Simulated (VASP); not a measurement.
# Mg2Si in VASP: notebook

The runs below take Mg2Si through work function, with PBE.

Everything below comes from runs of VASP 6.6.1. Logs are shortened: lines on timing, memory, paths and dates and some standing lists are left out, and cuts for length are marked.

## Step 1: The slab as given

The cell holds a slab with vacuum, 9 atoms: a = 4.497 Å, b = 4.497 Å, c = 31.179 Å, α = 90.00°, β = 90.00°, γ = 120.00°.

The cell was built by a generator and needn't be a form met in nature.

## Step 2: Work function, PBE

File INCAR:

```
SYSTEM = Mg2Si
PREC = Accurate
ENCUT = 520
EDIFF = 1E-6
ISMEAR = 0
SIGMA = 0.03
LREAL = .False.
LASPH = .True.
NELM = 100
ALGO = Fast
ISIF = 2
LWAVE = .False.
LCHARG = .True.
LDIPOL = .True.
IDIPOL = 3
DIPOL = 0.5 0.5 0.500
GGA = PE
LVHAR = .True.
LVACPOTAV = .True.
KPAR = 2
```

File KPOINTS:

```
Automatic mesh
0
Gamma
  7 7 1
  0 0 0
```

File POSCAR:

```
Mg2Si                                   
1.0
    4.4967607000      0.0000000000      0.0000000000
   -2.2483804000      3.8943090000      0.0000000000
    0.0000000000      0.0000000000     31.1789060600
  Mg              Si            
     6     3
Direct
     0.0000000000000000    0.0000000000000000    0.3589943655052108
     0.3333330000000032    0.6666669999999968    0.4123909408089427
     0.6666669999999968    0.3333330000000032    0.4700000133408566
     0.0000000000000000    0.0000000000000000    0.5299999866591434
     0.3333330000000032    0.6666669999999968    0.5876090591910572
     0.6666669999999968    0.3333330000000032    0.6410056344947891
     0.6666669999999968    0.3333330000000032    0.3802289633018245
     0.3333330000000032    0.6666669999999968    0.5000016099999982
     0.0000000000000000    0.0000000000000000    0.6197710366981755
```

Potentials or basis: VASP PAW PBE potentials, release 64 (Mg, Si).

Launch:

```
cat potpaw_PBE.64/Mg/POTCAR potpaw_PBE.64/Si/POTCAR > POTCAR
mpirun -np 2 vasp_std > vasp.out
```

OUTCAR:

```text
SYSTEM = Mg2Si
   PREC = Accurate
   ENCUT = 520
   EDIFF = 1E-6
   ISMEAR = 0
   LREAL = .False.
   LASPH = .True.
   NELM = 100
   ISIF = 2
   GGA = PE

 ion  position               nearest neighbor table
   1  0.000  0.000  0.359-   7 2.68   7 2.68   7 2.68   2 3.08   2 3.08   2 3.08
   2  0.333  0.667  0.412-   8 2.73   7 2.78   7 2.78   7 2.78   1 3.08   1 3.08   1 3.08   3 3.16
                             3 3.16   3 3.16
   3  0.667  0.333  0.470-   8 2.76   8 2.76   8 2.76   7 2.80   2 3.16   2 3.16   2 3.16   4 3.20
                             4 3.20   4 3.20
   4  0.000  0.000  0.530-   8 2.76   8 2.76   8 2.76   9 2.80   5 3.16   5 3.16   5 3.16   3 3.20
                             3 3.20   3 3.20
   5  0.333  0.667  0.588-   8 2.73   9 2.78   9 2.78   9 2.78   6 3.08   6 3.08   6 3.08   4 3.16
                             4 3.16   4 3.16
   6  0.667  0.333  0.641-   9 2.68   9 2.68   9 2.68   5 3.08   5 3.08   5 3.08
   7  0.667  0.333  0.380-   1 2.68   1 2.68   1 2.68   2 2.78   2 2.78   2 2.78   3 2.80
   8  0.333  0.667  0.500-   5 2.73   2 2.73   4 2.76   4 2.76   4 2.76   3 2.76   3 2.76   3 2.76

   9  0.000  0.000  0.620-   6 2.68   6 2.68   6 2.68   5 2.78   5 2.78   5 2.78   4 2.80

  LATTYP: Found a hexagonal cell.
 ALAT       =     4.4967607000
 C/A-ratio  =     6.9336369311

  Lattice vectors:

 A1 = (   4.4967607000,   0.0000000000,   0.0000000000)
 A2 = (  -2.2483804000,   3.8943090000,   0.0000000000)
 A3 = (   0.0000000000,   0.0000000000,  31.1789060600)

Analysis of symmetry for initial positions (statically):
=====================================================================
 Subroutine PRICEL returns:
 Original cell was already a primitive cell.

 Routine SETGRP: Setting up the symmetry group for a
 hexagonal supercell.

 Subroutine GETGRP returns: Found 12 space group operations
 (whereof  6 operations were pure point group operations)
 out of a pool of 24 trial point group operations.

The static configuration has the point symmetry C_3v.
 The point group associated with its full space group is D_3d.

Analysis of symmetry for dynamics (positions and initial velocities):
=====================================================================
 Subroutine PRICEL returns:
 Original cell was already a primitive cell.

 Routine SETGRP: Setting up the symmetry group for a
 hexagonal supercell.

 Subroutine GETGRP returns: Found 12 space group operations
 (whereof  6 operations were pure point group operations)
 out of a pool of 24 trial point group operations.

The dynamic configuration has the point symmetry C_3v.
 The point group associated with its full space group is D_3d.

 Subroutine INISYM returns: Found 12 space group operations
 (whereof  6 operations are pure point group operations),
 and found     1 'primitive' translations

----------------------------------------------------------------------------------------

                                     Primitive cell

  volume of cell :     545.9980

  direct lattice vectors                    reciprocal lattice vectors
     4.496760700  0.000000000  0.000000000     0.222382303  0.128392485  0.000000000
    -2.248380400  3.894309000  0.000000000     0.000000000  0.256784965  0.000000000
     0.000000000  0.000000000 31.178906060     0.000000000  0.000000000  0.032072966

  length of vectors
     4.496760700  4.496760724 31.178906060     0.256784966  0.256784965  0.032072966

  position of ions in fractional coordinates (direct lattice)
     0.000000000  0.000000000  0.358994366
     0.333333000  0.666667000  0.412390941
     0.666667000  0.333333000  0.470000013
     0.000000000  0.000000000  0.529999987
     0.333333000  0.666667000  0.587609059
     0.666667000  0.333333000  0.641005634
     0.666667000  0.333333000  0.380228963
     0.333333000  0.666667000  0.500001610
     0.000000000  0.000000000  0.619771037

  ion indices of the primitive-cell ions
   primitive index   ion index
                 1           1
                 2           2
                 3           3
                 4           4
                 5           5
                 6           6
                 7           7
                 8           8
                 9           9

----------------------------------------------------------------------------------------

 KPOINTS: Automatic mesh

Automatic generation of k-mesh.
 Grid dimensions read from file:
 generate k-points for:    7    7    1

 Generating k-lattice:

  Cartesian coordinates                     Fractional coordinates (reciprocal lattice)
     0.031768900  0.018341784  0.000000000     0.142857143 -0.000000000  0.000000000
     0.000000000  0.036683566  0.000000000     0.000000000  0.142857143  0.000000000
     0.000000000  0.000000000  0.032072966     0.000000000  0.000000000  1.000000000

  Length of vectors
     0.036683567  0.036683566  0.032072966

  Shift w.r.t. Gamma in fractional coordinates (k-lattice)
     0.000000000  0.000000000  0.000000000

 Subroutine IBZKPT returns following result:
 ===========================================

 Found      8 irreducible k-points:

 Following reciprocal coordinates:
            Coordinates               Weight
  0.000000  0.000000  0.000000      1.000000
  0.142857  0.000000  0.000000      6.000000
  0.285714  0.000000  0.000000      6.000000
  0.428571  0.000000  0.000000      6.000000
  0.142857  0.142857  0.000000      6.000000
  0.285714  0.142857  0.000000     12.000000
  0.428571  0.142857  0.000000      6.000000
  0.285714  0.285714  0.000000      6.000000
   k-points           NKPTS =      8   k-points in BZ     NKDIM =      8   number of bands    NBANDS=     17
   number of dos      NEDOS =    301   number of ions     NIONS =      9
   total plane-waves  NPLWV = 311040
   dimension x,y,z NGX =    36 NGY =   36 NGZ =  240
   dimension x,y,z NGXF=    72 NGYF=   72 NGZF=  480
   ions per type =               6   3
   NGX,Y,Z   is equivalent  to a cutoff of  13.31, 13.31, 12.80 a.u.
   NGXF,Y,Z  is equivalent  to a cutoff of  26.62, 26.62, 25.59 a.u.
 SYSTEM =  Mg2Si
   PREC   = accura    normal or accurate (medium, high low for compatibility)
   ISTART =      0    job   : 0-new  1-cont  2-samecut
   ICHARG =      2    charge: 1-file 2-atom 10-const
   ISPIN  =      1    spin polarized calculation?
   LNONCOLLINEAR =      F non collinear calculations
   LSORBIT =      F    spin-orbit coupling
   LASPH  =      T    aspherical Exc in radial PAW
   ENCUT  =  520.0 eV  38.22 Ry    6.18 a.u.   8.36  8.36 57.97*2*pi/ulx,y,z
   NELM   =    100;   NELMIN=  2; NELMDL= -5     # of ELM steps
   EDIFF  = 0.1E-05   stopping-criterion for ELM
   LREAL  =      F    real-space projection
   EDIFFG = 0.1E-04   stopping-criterion for IOM
   NSW    =      0    number of steps for IOM
   IBRION =     -1    ionic relax: 0-MD 1-quasi-New 2-CG
   NFREE  =      0    steps in history (QN), initial steepest desc. (CG)
   ISIF   =      2    stress and relaxation
   ISYM   =      2    0-nonsym 1-usesym 2-fastsym
   POTIM  = 0.5000    time-step for ionic-motion
   TEBEG  =    0.0;   TEEND  =   0.0 temperature during run
   PSTRESS=    0.0 pullay stress
   NELECT =      24.0000    total number of electrons
   NUPDOWN=      -1.0000    fix difference up-down
   EMIN   =  10.00;   EMAX   =-10.00  energy-range for DOS
   EFERMI =   0.00;   METHOD = LEGACY
   ISMEAR =     0;   SIGMA  =   0.03  broadening in eV -4-tet -1-fermi 0-gaus
   EFERMI_NEDOS =   21; number of points for ismear=-14 and -15
   IALGO  =     68    algorithm
   IMIX   =      4    mixing-type and parameters
     AMIX     =   0.40;   BMIX     =  1.00
     AMIX_MAG =   1.60;   BMIX_MAG =  1.00
  volume/ion in A,a.u.               =      60.67       409.40
  Fermi-wavevector in a.u.,A,eV,Ry     =   0.577761  1.091810  4.541731  0.333808
  Thomas-Fermi vector in A             =   1.620795
   LORBIT       =      0    0 simple, 1 ext, 2 COOP (PROOUT), +10 PAW based schemes
   GGA     = PE    functional components
   LHFCALC =     F    Hartree Fock is set to
   AEXX    =    0.0000 exact exchange contribution
   IVDW    =     0    specifies the selected vdW correction
   LEPSILON=     F    determine dielectric tensor
   LRPA    =     F    only Hartree local field effects (RPA)
 non-spin polarized calculation
 RMM-DIIS sequential band-by-band and
 Gauss-broadening in eV      SIGMA  =   0.03
  energy-cutoff  :      520.00
  volume of cell :      546.00
 maximum number of plane-waves:     14773
 NGX is ok and might be reduce to    36
   NGX = 17   NGY = 17   NGZ =115

 number of electron      23.9999999 magnetization

 dipolmoment           0.000000      0.000000     -0.000212 electrons x Angstroem

 Free energy of the ion-electron system (eV)
  ---------------------------------------------------
  ext. energy  EPLUGINS =         0.00000000
  ---------------------------------------------------
  free energy    TOTEN  =       -25.43111476 eV

  energy without entropy =      -25.43111476  energy(sigma->0) =      -25.43111476

 E-fermi :  -0.7500     XC(G=0):  -3.6066

 val. band max:       -0.9151321076   @ k =   0.0000   0.0000   0.0000
 cond. band min:      -0.3031656854   @ k =   0.4286   0.0000   0.0000
 fundamental gap:      0.6119664222
 Fermi energy:        -0.7499946060

 k-point     1 :       0.0000    0.0000    0.0000
  band No.  band energies     occupation
      1      -9.6983      2.00000
      2      -9.2378      2.00000
      3      -8.6846      2.00000
      4      -4.8606      2.00000
      5      -3.3561      2.00000
      6      -1.8717      2.00000
[... 9 lines left out ...]
     16       1.4561      0.00000
     17       1.7408      0.00000
[... 121 lines left out ...]
 k-point     8 :       0.2857    0.2857    0.0000
  band No.  band energies     occupation
      1      -8.2015      2.00000
      2      -7.9528      2.00000
      3      -7.8555      2.00000
      4      -4.8569      2.00000
      5      -4.7186      2.00000
      6      -4.4954      2.00000
[... 9 lines left out ...]
     16       1.5364      0.00000
     17       2.5410      0.00000

------------------------ aborting loop because EDIFF is reached ----------------------------------------

  FORCE on cell =-STRESS in cart. coord.  units (eV):
  Direction    XX          YY          ZZ          XY          YZ          ZX
  --------------------------------------------------------------------------------------
  -------------------------------------------------------------------------------------
  Total       -1.0559659     -1.0559659     -0.0025001      0.0000000      0.0000000     -0.0000000
  in kB       -3.0986279     -3.0986279     -0.0073364      0.0000000      0.0000000     -0.0000000
  external PRESSURE =      -2.0681974 kB  Pullay stress =       0.0000000 kB

 VOLUME and BASIS-vectors are now :
 -----------------------------------------------------------------------------
  energy-cutoff  :      520.00
  volume of cell :      546.00
      direct lattice vectors                 reciprocal lattice vectors
     4.496760700  0.000000000  0.000000000     0.222382303  0.128392485  0.000000000
    -2.248380400  3.894309000  0.000000000     0.000000000  0.256784965  0.000000000
     0.000000000  0.000000000 31.178906060     0.000000000  0.000000000  0.032072966

 POSITION                                       TOTAL-FORCE (eV/Angst)
 -----------------------------------------------------------------------------------
      0.00000      0.00000     11.19305         0.000000      0.000000      0.001032
     -0.00000      2.59621     12.85790        -0.000000     -0.000000     -0.003899
      2.24838      1.29810     14.65409         0.000000      0.000000      0.004311
      0.00000      0.00000     16.52482         0.000000     -0.000000     -0.004311
     -0.00000      2.59621     18.32101         0.000000      0.000000      0.003899
      2.24838      1.29810     19.98585         0.000000      0.000000     -0.001032
      2.24838      1.29810     11.85512        -0.000000     -0.000000     -0.000355
     -0.00000      2.59621     15.58950        -0.000000      0.000000      0.000000
      0.00000      0.00000     19.32378         0.000000      0.000000      0.000355
 -----------------------------------------------------------------------------------
    total drift:                                0.000028     -0.000016     -0.008106

  FREE ENERGIE OF THE ION-ELECTRON SYSTEM (eV)
  ---------------------------------------------------
  free  energy   TOTEN  =       -25.4311147647 eV

  energy  without entropy=      -25.4311147647  energy(sigma->0) =      -25.43111476

 vacuum level on the upper side and lower side of the slab         2.428         2.430
```

It took 4.1 min on 2 MPI ranks of Intel Xeon Platinum 8375C at 2.90GHz (Ice Lake), shared host; peak memory 0.65 GiB.

What came out:

```yaml
Free_energy: -25.4311 eV
Largest_force: 0.004 eV/Å
Band_gap_on_the_k_mesh: 0.61 eV, indirect (least direct gap 1.32 eV)
Ionisation_potential_of_the_upper_face: 3.34 eV
```

Forces in eV/Å, atoms in the order of the input:
```
Mg   0.000  0.000  0.001
Mg   0.000  0.000 -0.004
Mg   0.000  0.000  0.004
Mg   0.000  0.000 -0.004
Mg   0.000  0.000  0.004
Mg   0.000  0.000 -0.001
Si   0.000  0.000  0.000
Si   0.000  0.000  0.000
Si   0.000  0.000  0.000
```

Levels at points of the mesh, in eV from the valence-band top:
| k point | band 9 | band 10 | band 11 | band 12 | band 13 | band 14 | band 15 | band 16 |
| --- | --- | --- | --- | --- | --- | --- | --- | --- |
| (0.00, 0.00, 0.00) | -0.27 | -0.27 | 0.00 | 0.00 | 1.32 | 1.60 | 1.99 | 2.37 |

A hybrid or GW would open this gap; PBE tends to underestimate it.

(Continued in part 2 of 2.)
